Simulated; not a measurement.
# Cd: a trial structure relaxed, part 3 of 3

Aim: relax a trial structure of Cd and see where it ends.

DFT PBE, scalar-relativistic, plane waves, PAW.

**5. Final relaxation**

The end of the coarse run is the new start.

Contents of input.yaml:

```yaml
crystal:
  lattice:
    - [2.7382625052, 0.0, 0.0]
    - [0.0, 3.2852922406, 0.0]
    - [0.0, 0.0, 23.8]
  atoms:
    - { symbol: Cd, position: [0.0, 0.0, 0.2941176471] }
  periodic: [true, true, false]
basis:
  ecutwfc: 420
kpoints:
  mp_grid: { grid: [20, 16, 1] }
hamiltonian:
  xc: pbe
scf:
  occupations: { method: gaussian, width: 0.1 }
output:
  forces: true
  stress: true
  eigenvalues: true
  write_density: true
  write_potential: true
  elf: true
  volumetric_format: npy
relax:
  adjacent_minimum: "off"
  f_tol: 0.01
  max_steps: 80
  cell: { stress_2d_tol: 0.02 }
```

Launch:

```sh
$ dft run input.yaml --threads 1 --pin off --max-ram 2048MiB --backend cpu --events-out ev --progress --plain --runs-dir out
```

The program printed:

```text
Warning: RAYON_NUM_THREADS=1 ignored (pool sized by the plan → 1); use --threads N
Engine: dft, aarch64-unknown-linux-gnu
Pseudopotentials: kind: paw
Pseudopotential: Cd, paw, valence charge 20, recommended cutoff 420 eV (normal), Cd.paw
Functional definition: PBE
  parameter kappa = 0.804
  parameter beta = 0.06672455060314922
  exchange = pbe_x(kappa = kappa, mu = beta*pi^2/3)
  correlation = pbe_c(beta = beta)
Crystal: 1 atoms, lattice volume = 214.105 Å³
Basis set: ecut = 420 eV, 4213 PW (Γ), exchange–correlation on 40×48×320 points (8 copies of the dense FFT grid, shifted against one another)
Bands: 14, of which v1, the nominal top of the filled ones, is band 10 counted from 1 (9 counted from 0)
Symmetry: 8 space group operations
Space group: Pmmm (ITA 47), of the structure as read, at distance tolerance 6.0e-5 Å
k-points: 99 of 320
Non-local potential: Cd, projectors of the file, l = 0: 3, l = 1: 2, l = 2: 2, l = 3: 1
PAW form: soft (Blöchl's): semilocal exchange-correlation on the pseudo side does not see the compensation charge
PAW one-centre angular grid: Cd, 590 points (default); XC on 64 Gauss nodes
Initial density: superposition of atomic densities (neutral atoms: chi_scale 0, normalization atom), corrected by the library's trained network
Initial wavefunctions: pseudopotential atomic-orbital guess
Functional: x = pbe(κ = 0.804, μ = 0.2195149727645171), c = pbe(β = 0.06672455060314922)
SCF iter   1: F=—  HF=-8253.997095 eV  |F-HF|=—  |Δ(HF+E_count)|=         —  Δρ=5.66e-4  dr2=7.89e-4  ethr=1.77e-3  ⟨swp⟩=9.3  Hψ=10116  notcnv=0
preconditioner: auto → LDOS  [metal: Δε(μ)=0.025 eV  Ē_g=12.090 eV  σ=0.100 eV  W_gap=0.14  n_scr=12 (ndim 8)  ℏωp=8.8 eV  f_vac=0.808  D(μ)=0.57/eV (n_scr^D=4)  β→1.0]
SCF iter   2: F=—  HF=-8253.998514 eV  |F-HF|=—  |Δ(HF+E_count)|=   1.42e-3  Δρ=4.70e-4  dr2=4.45e-4  ethr=3.95e-6  ⟨swp⟩=3.3  Hψ=4286  notcnv=0  defer=1
SCF iter   3: F=—  HF=-8253.998517 eV  |F-HF|=—  |Δ(HF+E_count)|=   3.24e-6  Δρ=4.02e-4  dr2=2.71e-4  ethr=2.23e-6  ⟨swp⟩=2.2  Hψ=2394  notcnv=0  defer=1
SCF iter   4: F=—  HF=-8253.998442 eV  |F-HF|=—  |Δ(HF+E_count)|=   7.48e-5  Δρ=4.01e-5  dr2=3.36e-6  ethr=1.36e-6  ⟨swp⟩=3.4  Hψ=2855  notcnv=0  defer=1
SCF iter   5: F=—  HF=-8253.998450 eV  |F-HF|=—  |Δ(HF+E_count)|=   7.46e-6  Δρ=7.74e-6  dr2=4.71e-7  ethr=1.68e-8  ⟨swp⟩=2.6  Hψ=2269  notcnv=0  defer=1
iter 6 did not close the SCF: its close was put off until two iterations running show no level that it waits for move by more than its bar (scf_convergence_deferred on its scf_iter line)
SCF iter   6: F=-8253.998450 eV  HF=-8253.998450 eV  |F-HF|=3.24e-9  |Δ(HF+E_count)|=   1.11e-7  Δρ=1.84e-6  dr2=1.82e-8  ethr=5.00e-10  ⟨swp⟩=17.6  Hψ=12791  notcnv=0
SCF iter   7: F=-8253.998450 eV  HF=-8253.998450 eV  |F-HF|=2.48e-9  |Δ(HF+E_count)|=   4.17e-9  Δρ=4.09e-7  dr2=4.72e-10  ethr=9.12e-11  ⟨swp⟩=8.1  Hψ=9013  notcnv=0
SCF 1 converged in 7 iterations: F = -8253.998450 eV  dr2 = 4.72e-10
relax step   1: F+E_penalty+E_count = -8253.99845008 eV  Δ(F+E_penalty+E_count) = +0.000e0 eV  max|allowed force component| = 0.000e0 eV/Å  Δτ_max = 0.0000 Å  P = +0.185 N/m  Ω = 214.105 Å³  fix = [c, alpha, beta]  reactions: c +0.000 N/m  (7 SCF iters, dr2 threshold 1.00e-7 eV, accepted)
Crystal: 1 atoms, lattice volume = 214.222 Å³
Basis set: ecut = 420 eV, 4209 PW (Γ), exchange–correlation on 40×48×320 points (8 copies of the dense FFT grid, shifted against one another)
Initial density: handed on by an earlier stage of this run
Initial wavefunctions: those handed on with the density
iter 1 solved again at ethr=5.49e-7 eV; its pass at ethr=3.10e-3 eV (dr2=1.10e-4 eV) is discarded
SCF iter   1: F=—  HF=-8254.006588 eV  |F-HF|=—  |Δ(HF+E_count)|=         —  Δρ=1.95e-4  dr2=1.05e-4  ethr=5.49e-7  ⟨swp⟩=3.6  Hψ=10675  notcnv=0
preconditioner: auto → LDOS  [metal: Δε(μ)=0.039 eV  Ē_g=11.989 eV  σ=0.100 eV  W_gap=0.21  n_scr=12 (ndim 8)  ℏωp=8.8 eV  f_vac=0.812  D(μ)=0.62/eV (n_scr^D=4)  β→1.0]
SCF iter   2: F=—  HF=-8254.006579 eV  |F-HF|=—  |Δ(HF+E_count)|=   8.75e-6  Δρ=1.43e-4  dr2=3.13e-5  ethr=5.24e-7  ⟨swp⟩=2.3  Hψ=2278  notcnv=0
SCF iter   3: F=—  HF=-8254.006573 eV  |F-HF|=—  |Δ(HF+E_count)|=   5.95e-6  Δρ=9.92e-5  dr2=1.56e-5  ethr=1.57e-7  ⟨swp⟩=2.6  Hψ=2748  notcnv=0
SCF iter   4: F=—  HF=-8254.006570 eV  |F-HF|=—  |Δ(HF+E_count)|=   2.92e-6  Δρ=3.85e-5  dr2=2.55e-6  ethr=7.82e-8  ⟨swp⟩=2.5  Hψ=2276  notcnv=0
SCF iter   5: F=—  HF=-8254.006569 eV  |F-HF|=—  |Δ(HF+E_count)|=   5.88e-7  Δρ=9.16e-6  dr2=1.60e-7  ethr=1.28e-8  ⟨swp⟩=2.7  Hψ=2588  notcnv=0
SCF iter   6: F=-8254.006569 eV  HF=-8254.006569 eV  |F-HF|=2.25e-9  |Δ(HF+E_count)|=   2.54e-8  Δρ=1.44e-6  dr2=3.96e-9  ethr=5.00e-10  ⟨swp⟩=14.8  Hψ=12018  notcnv=0
SCF 2 converged in 6 iterations: F = -8254.006569 eV  dr2 = 3.96e-9
relax step   2: F+E_penalty+E_count = -8254.00656940 eV  Δ(F+E_penalty+E_count) = -8.119e-3 eV  max|allowed force component| = 0.000e0 eV/Å  Δτ_max = 0.0000 Å  P = +0.006 N/m  Ω = 214.222 Å³  energy of the carried Pulay correction = -1.162e-5 eV  fix = [c, alpha, beta]  reactions: c +0.000 N/m  (6 SCF iters, dr2 threshold 1.00e-7 eV, accepted)
Crystal: 1 atoms, lattice volume = 212.054 Å³
Basis set: ecut = 420 eV, 4145 PW (Γ), exchange–correlation on 40×48×320 points (8 copies of the dense FFT grid, shifted against one another)
iter 1 solved again at ethr=3.45e-6 eV; its pass at ethr=3.10e-3 eV (dr2=6.90e-4 eV) is discarded
SCF iter   1: F=—  HF=-8254.020433 eV  |F-HF|=—  |Δ(HF+E_count)|=         —  Δρ=5.35e-4  dr2=7.51e-4  ethr=3.45e-6  ⟨swp⟩=3.5  Hψ=10815  notcnv=0
preconditioner: auto → LDOS  [metal: Δε(μ)=0.033 eV  Ē_g=11.977 eV  σ=0.100 eV  W_gap=0.19  n_scr=12 (ndim 8)  ℏωp=8.8 eV  f_vac=0.812  D(μ)=0.79/eV (n_scr^D=6)  β→1.0]
SCF iter   2: F=—  HF=-8254.020332 eV  |F-HF|=—  |Δ(HF+E_count)|=   1.01e-4  Δρ=2.42e-4  dr2=8.55e-5  ethr=3.45e-6  ⟨swp⟩=2.1  Hψ=2268  notcnv=0
SCF iter   3: F=—  HF=-8254.020416 eV  |F-HF|=—  |Δ(HF+E_count)|=   8.36e-5  Δρ=2.61e-4  dr2=1.07e-4  ethr=4.27e-7  ⟨swp⟩=2.8  Hψ=2910  notcnv=0
SCF iter   4: F=—  HF=-8254.020387 eV  |F-HF|=—  |Δ(HF+E_count)|=   2.91e-5  Δρ=2.92e-5  dr2=1.77e-6  ethr=4.27e-7  ⟨swp⟩=2.6  Hψ=2466  notcnv=0
iter 5 did not close the SCF: its close was put off until two iterations running show no level that it waits for move by more than its bar (scf_convergence_deferred on its scf_iter line)
SCF iter   5: F=-8254.020387 eV  HF=-8254.020387 eV  |F-HF|=4.15e-9  |Δ(HF+E_count)|=   5.22e-7  Δρ=4.42e-6  dr2=7.39e-8  ethr=5.00e-10  ⟨swp⟩=14.1  Hψ=14099  notcnv=0
iter 6 did not close the SCF: its close was put off until two iterations running show no level that it waits for move by more than its bar (scf_convergence_deferred on its scf_iter line)
SCF iter   6: F=-8254.020387 eV  HF=-8254.020387 eV  |F-HF|=2.87e-9  |Δ(HF+E_count)|=   2.60e-8  Δρ=9.53e-7  dr2=4.20e-9  ethr=3.69e-10  ⟨swp⟩=9.3  Hψ=9903  notcnv=0
SCF iter   7: F=-8254.020387 eV  HF=-8254.020387 eV  |F-HF|=6.08e-10  |Δ(HF+E_count)|=   3.31e-9  Δρ=1.77e-7  dr2=1.22e-10  ethr=2.10e-11  ⟨swp⟩=8.1  Hψ=9232  notcnv=0
SCF 3 converged in 7 iterations: F = -8254.020387 eV  dr2 = 1.22e-10
relax step   3: F+E_penalty+E_count = -8254.02038710 eV  Δ(F+E_penalty+E_count) = -1.382e-2 eV  max|allowed force component| = 0.000e0 eV/Å  Δτ_max = 0.0000 Å  P = -0.009 N/m  Ω = 212.054 Å³  energy of the carried Pulay correction = +6.359e-5 eV  fix = [c, alpha, beta]  reactions: c +0.000 N/m  (7 SCF iters, dr2 threshold 1.00e-7 eV, accepted)
[... 11 lines left out ...]
relax step   4: F+E_penalty+E_count = -8254.04172502 eV  Δ(F+E_penalty+E_count) = -2.134e-2 eV  max|allowed force component| = 0.000e0 eV/Å  Δτ_max = 0.0000 Å  P = -0.068 N/m  Ω = 207.610 Å³  energy of the carried Pulay correction = +2.249e-4 eV  fix = [c, alpha, beta]  reactions: c +0.000 N/m  (6 SCF iters, dr2 threshold 1.00e-7 eV, accepted)
[... 15 lines left out ...]
relax step   5: F+E_penalty+E_count = -8254.03794106 eV  Δ(F+E_penalty+E_count) = +3.784e-3 eV  max|allowed force component| = 0.000e0 eV/Å  Δτ_max = 0.0000 Å  P = +0.277 N/m  Ω = 201.979 Å³  energy of the carried Pulay correction = +4.476e-4 eV  fix = [c, alpha, beta]  (8 SCF iters, dr2 threshold 1.00e-7 eV, rejected (line search))
[... 16 lines left out ...]
relax step   6: F+E_penalty+E_count = -8254.04456697 eV  Δ(F+E_penalty+E_count) = -2.842e-3 eV  max|allowed force component| = 0.000e0 eV/Å  Δτ_max = 0.0000 Å  P = +0.003 N/m  Ω = 205.941 Å³  energy of the carried Pulay correction = +2.882e-4 eV  fix = [c, alpha, beta]  reactions: c +0.000 N/m  (10 SCF iters, accepted)
[... 9 lines left out ...]
relax step   7: F+E_penalty+E_count = -8254.04458254 eV  Δ(F+E_penalty+E_count) = -1.556e-5 eV  max|allowed force component| = 0.000e0 eV/Å  Δτ_max = 0.0000 Å  P = +0.008 N/m  Ω = 205.814 Å³  energy of the carried Pulay correction = +2.928e-4 eV  fix = [c, alpha, beta]  reactions: c +0.000 N/m  (5 SCF iters, dr2 threshold 2.27e-9 eV, accepted)
Basis set: ecut = 420 eV, 3955 PW (Γ), exchange–correlation on 40×40×320 points (8 copies of the dense FFT grid, shifted against one another)
Initial wavefunctions: pseudopotential atomic-orbital guess (no wavefunctions were taken with the density)
iter 1 solved again at ethr=4.36e-7 eV; its pass at ethr=3.10e-3 eV (dr2=8.72e-5 eV) is discarded
SCF iter   1: F=—  HF=-8254.044329 eV  |F-HF|=—  |Δ(HF+E_count)|=         —  Δρ=7.35e-5  dr2=1.58e-6  ethr=4.36e-7  ⟨swp⟩=5.1  Hψ=14784  notcnv=0
preconditioner: auto → LDOS  [metal: Δε(μ)=0.019 eV  Ē_g=12.056 eV  σ=0.100 eV  W_gap=0.10  n_scr=14 (ndim 8)  ℏωp=9.0 eV  f_vac=0.811  D(μ)=0.60/eV (n_scr^D=4)  β→1.0]
SCF iter   2: F=—  HF=-8254.044319 eV  |F-HF|=—  |Δ(HF+E_count)|=   1.04e-5  Δρ=2.45e-5  dr2=7.85e-7  ethr=7.90e-9  ⟨swp⟩=2.8  Hψ=2814  notcnv=0
SCF iter   3: F=—  HF=-8254.044319 eV  |F-HF|=—  |Δ(HF+E_count)|=   2.21e-7  Δρ=1.46e-5  dr2=3.11e-7  ethr=3.93e-9  ⟨swp⟩=2.5  Hψ=2642  notcnv=0
SCF iter   4: F=—  HF=-8254.044319 eV  |F-HF|=—  |Δ(HF+E_count)|=   5.91e-8  Δρ=4.93e-6  dr2=3.49e-8  ethr=1.56e-9  ⟨swp⟩=2.9  Hψ=2637  notcnv=0
SCF iter   5: F=—  HF=-8254.044319 eV  |F-HF|=—  |Δ(HF+E_count)|=   5.14e-9  Δρ=8.65e-7  dr2=1.17e-9  ethr=1.74e-10  ⟨swp⟩=2.5  Hψ=2519  notcnv=0
SCF iter   6: F=—  HF=-8254.044319 eV  |F-HF|=—  |Δ(HF+E_count)|=  3.46e-10  Δρ=1.43e-7  dr2=2.86e-11  ethr=5.83e-12  ⟨swp⟩=3.4  Hψ=2987  notcnv=0
SCF iter   7: F=-8254.044319 eV  HF=-8254.044319 eV  |F-HF|=1.27e-11  |Δ(HF+E_count)|=  5.46e-12  Δρ=8.22e-9  dr2=1.38e-13  ethr=1.00e-12  ⟨swp⟩=9.5  Hψ=9345  notcnv=0
SCF 8 converged in 7 iterations: F = -8254.044319 eV  dr2 = 1.38e-13
relax step   8: F+E_penalty+E_count = -8254.04431852 eV  Δ(F+E_penalty+E_count) = +2.640e-4 eV  max|allowed force component| = 0.000e0 eV/Å  Δτ_max = 0.0000 Å  P = +0.004 N/m  Ω = 205.814 Å³  fix = [c, alpha, beta]  reactions: c +0.000 N/m  stress off target by 1.27e-2 N/m on what of the cell is left free  SCF on the basis re-selected at this cell (its energy is not comparable with the rows above)  (7 SCF iters)
basis re-selected at this cell: Δ(F+E_penalty+E_count) = +2.640e-4 eV, ΔP = -0.004 N/m vs the last step (what re-selecting the basis moved, of the pressure what is left beyond the Pulay correction that the steps carried, after the strain that the cell walked since its last selection, with what the two solves' SCF thresholds leave and, on support functions, any second-order correction that the steps lacked; it is no measure of the basis error at this ecutwfc). The dense FFT grid was sized anew with the basis: this SCF ran on 20×20×160 points, the steps before it on 20×24×160, so part of this shift can come from that change (see relax.cell in the input reference). This SCF's stress stands 1.27e-2 N/m from its target on what of the cell is left free (relax.cell.stress_2d_tol is 2.00e-2 N/m) and its largest allowed force component is 0.00e0 eV/Å (relax.f_tol is 1.00e-2 eV/Å): within both
SCF converged after 7 iterations
Free energy (F): -8254.044319 eV
Harris-Foulkes:  -8254.044319 eV  (|F-HF|=1.27e-11)
Internal energy: -8254.041299 eV  (E = F + TS)
E sigma→0 (E₀):  -8254.042809 eV
Entropy (-TS):   -0.003020 eV (-3.020 meV/atom)
Fermi energy:    -3.533304 eV
--- Per-component energies (eV) ---
  E_band       = -752.497233
  E_kinetic    = 504.807765
  E_local      = -25796.160336  (includes V_loc(G=0)·N_el)
  E_nonlocal   = 31.729208
  E_hartree    = 12633.518871
  E_xc         = -176.280457
  E_vxc        = -220.909826  (∫ρ·V_xc dr)
  E_paw        = -4082.299752  (= ΣΔE_a)
  E_vpaw       = -539.001769  (= ΣTr[D̂ρ^β])
  E_aug_tail   = 0.000014  (compensation charges beyond the density's cutoff)
  E_ewald      = 8630.643388
  E_smearing   = -0.003020  (= −TS)
  E_closure    = 0.000000  (closes the sum)
  Σ components = -8254.044319   (vs F -8254.044319, Δ=0.00e0)
--- Forces (eV/Å), atoms counted from 1 ---
  atom   1  Cd     0.00000000     0.00000000     0.00000000
  max |Σ_I F_I| component: 0.00e0 eV/Å
--- 2D stress c σ (N/m, compression-positive) ---
       -0.004540       0.000000       0.000000
        0.000000       0.012655       0.000000
        0.000000       0.000000       0.000000
  P = ½ c Tr σ = 0.0041 N/m
--- Band table (eV; the first three rows and the last of 99) ---
  k-point 0: bands = ["-106.3691", "-67.4471", "-67.3849", "-67.3848", "-13.1071", "-12.7689", "-11.9474", "-11.9442", "-11.6828", "-9.3441", "-3.8527", "-0.5794 (-0.5845°)", "-0.0310", "0.6707"]
  k-point 1: bands = ["-106.3690", "-67.4470", "-67.3865", "-67.3847", "-13.0827", "-12.7436", "-11.9731", "-11.9422", "-11.6994", "-9.2823", "-3.7696", "-0.5132 (-0.5183°)", "0.0380", "0.7375"]
  k-point 2: bands = ["-106.3687", "-67.4466", "-67.3910", "-67.3844", "-13.0252", "-12.6607", "-12.0451", "-11.9366", "-11.7466", "-9.0918", "-3.5247", "-0.3144 (-0.3194°)", "0.2444", "0.9381"]
  k-point 98: bands = ["-106.3641", "-67.4406", "-67.4238", "-67.4229", "-12.8558", "-12.4359", "-12.4313", "-11.9285", "-11.2925", "-0.9069", "-0.8936", "0.3584", "3.4618", "3.7128"]
  ° read free of the cell's end (the report's vacuum.weakly_bound_levels)
--- Relaxed structure (7 steps of the walk, 6 accepted, 1 SCFs on fresh bases) ---
  F+E_penalty+E_count = -8254.04431852 eV   max|allowed force component| = 0.000e0 eV/Å   (the final SCF, on the basis selected at the relaxed cell)
  cell:  # Å, volume = 205.8141 Å³
    - [2.938236163267329, -1.5261975312605654e-33, 0.0]
    - [-1.8310899329598767e-33, 2.9431432245610294, 0.0]
    - [0.0, 0.0, 23.8]
  atoms:
    - { symbol: Cd, position: [0.0, 0.0, 0.2941176471] }
```

Run time: 1.9 min. Hardware: 1 thread of Arm Neoverse V2, shared host; peak memory 0.59 GiB.

Relaxation path:

```csv
step,energy from step 1 (eV/cell),largest force component (eV/Å),area (Å²)
1,0.0000,0.0000,8.996
2,-0.0081,0.0000,9.001
3,-0.0219,0.0000,8.910
4,-0.0433,0.0000,8.723
5,-0.0395,0.0000,8.487
6,-0.0461,0.0000,8.653
7,-0.0461,0.0000,8.648
8,-0.0459,0.0000,8.648
```

Step 1 is the start. The plane-wave basis is chosen anew at step 8, where the geometry repeats and the energy can jump. Not accepted: step 5.

```csv
,before,after
a (Å),2.738,2.938
b (Å),3.285,2.943
γ (°),90.0,90.0
area (Å²/atom),9.00,8.65
thickness between outermost nuclei (Å),0.00,0.00
shortest distance (Å),2.738,2.938
layer group,pmmm (No. 37),p4/mmm (No. 61)
```

Density in a lattice plane of the grid's cell (edges 2.94 and 23.80 Å, at 0.000 of the third edge), which holds Cd.

Values in e/Å³, 12 rows by 6 columns:
```
0.00 0.00 0.00 0.00 0.00 0.00
0.00 0.00 0.00 0.00 0.00 0.00
0.00 0.00 0.00 0.00 0.00 0.00
0.00 0.00 0.00 0.00 0.00 0.00
0.00 0.00 0.00 0.00 0.00 0.00
0.00 0.00 0.00 0.00 0.00 0.00
0.00 0.00 0.00 0.00 0.00 0.00
1.00 0.50 0.15 0.09 0.15 0.50
0.49 0.29 0.11 0.07 0.11 0.29
0.00 0.00 0.00 0.00 0.00 0.00
0.00 0.00 0.00 0.00 0.00 0.00
0.00 0.00 0.00 0.00 0.00 0.00
```
Columns run along the first of these edges and rows up along the second, over one cell in 6 and 12 even steps from the bottom left corner. Atoms in the plane (fractional): Cd at (0.00, 0.29).

ELF in the same plane.

Ten even steps from ' ' (0.00) to '@' (0.88):
```
            
            
            
            
            
            
            
            
            
            
            
            
::::::::::::
@@**::::::**
--::::::::::
....      ..
            
            
            
            
```
Columns run along the first of these edges and rows up along the second, over one cell in 6 and 20 even steps from the bottom left corner. Atoms in the plane (fractional): Cd at (0.00, 0.29).

Both are smooth fields of the valence electrons: close to the nuclei they are not physical.

**6. Variant: basis.precision f64, mp_grid.grid [30, 24, 1], eigensolver.kind davidson**

Contents of input.yaml:

```yaml
crystal:
  lattice:
    - [2.9382361633, 0.0, 0.0]
    - [0.0, 2.9431432246, 0.0]
    - [0.0, 0.0, 23.8]
  atoms:
    - { symbol: Cd, position: [0.0, 0.0, 0.2941176471] }
  periodic: [true, true, false]
basis:
  ecutwfc: 420
  precision: f64
kpoints:
  mp_grid: { grid: [30, 24, 1] }
hamiltonian:
  xc: pbe
scf:
  occupations: { method: gaussian, width: 0.1 }
  eigensolver: { kind: davidson }
output:
  forces: true
  eigenvalues: true
  stress: true
```

Launch:

```sh
$ dft run input.yaml --threads 1 --pin off --max-ram 2048MiB --backend cpu --events-out ev --progress --plain --runs-dir out
```

The program printed (excerpt; [...] marks lines left out):

```text
Warning: RAYON_NUM_THREADS=1 ignored (pool sized by the plan → 1); use --threads N
[...]
[... 3 set-up lines as earlier in the session ...]
[...]
Crystal: 1 atoms, lattice volume = 205.814 Å³
Basis set: ecut = 420 eV, 3955 PW (Γ), exchange–correlation on 40×40×320 points (8 copies of the dense FFT grid, shifted against one another)
[...]
--- 2D stress c σ (N/m, compression-positive) ---
        0.115406      -0.000000       0.000000
       -0.000000      -0.085633      -0.000000
        0.000000       0.000000       0.000000
  P = ½ c Tr σ = 0.0149 N/m
--- Band table (eV; the first three rows and the last of 208) ---
  k-point 0: bands = ["-106.3582", "-67.4374", "-67.3745", "-67.3728", "-13.0956", "-12.7588", "-11.9381", "-11.9335", "-11.6713", "-9.3351", "-3.8460", "-0.5763 (-0.5815°)", "-0.0286", "0.6736"]
[...]
  ° read free of the cell's end (the report's vacuum.weakly_bound_levels)
```

Wall time 34 s (1 thread of Arm Neoverse V2, shared host); peak memory 0.59 GiB.

```csv
run,ending,energy change,gap (eV),force (eV/Å),cycles,time
step 5,converged,0,0.00,0.00,-,1.9 min
variant,converged,+3.6 meV/atom,0.00,0.00,6,34 s
```

Changing the arithmetic precision, k-point mesh and solver moves the energy by +3.6 meV/atom. The energy is not variational in the mesh, so the sign tells nothing. Of the settings changed, the mesh is the one that moves energies this far.

**7. What came out**

The summary covers parts 1 to 3. Changes of volume or cell count from the first structure of part 1.

| quantity | value |
| --- | --- |
| symmetry at the end (tolerance 0.05 Å) | layer group p4/mmm (No. 61) |
| relaxed cell | a = 2.938 Å, b = 2.943 Å, γ = 90.0° |
| area | 8.65 Å²/atom |
| thickness between outermost nuclei | 0.00 Å |
| energy over the standard state | +0.41 eV/atom |
| gap on the mesh | none (metal) |

**Reading.** The symmetry goes from layer group pmmm (No. 37) to layer group p4/mmm (No. 61) (read at 0.05 Å; 0.001 Å gives pmmm (No. 37)), and the area per atom shrinks by 8.9 % from the first guess. It lies above the element's standard state, so it is metastable at best. No finished test with a distortion of lower symmetry is shown, so the end may be a saddle point.
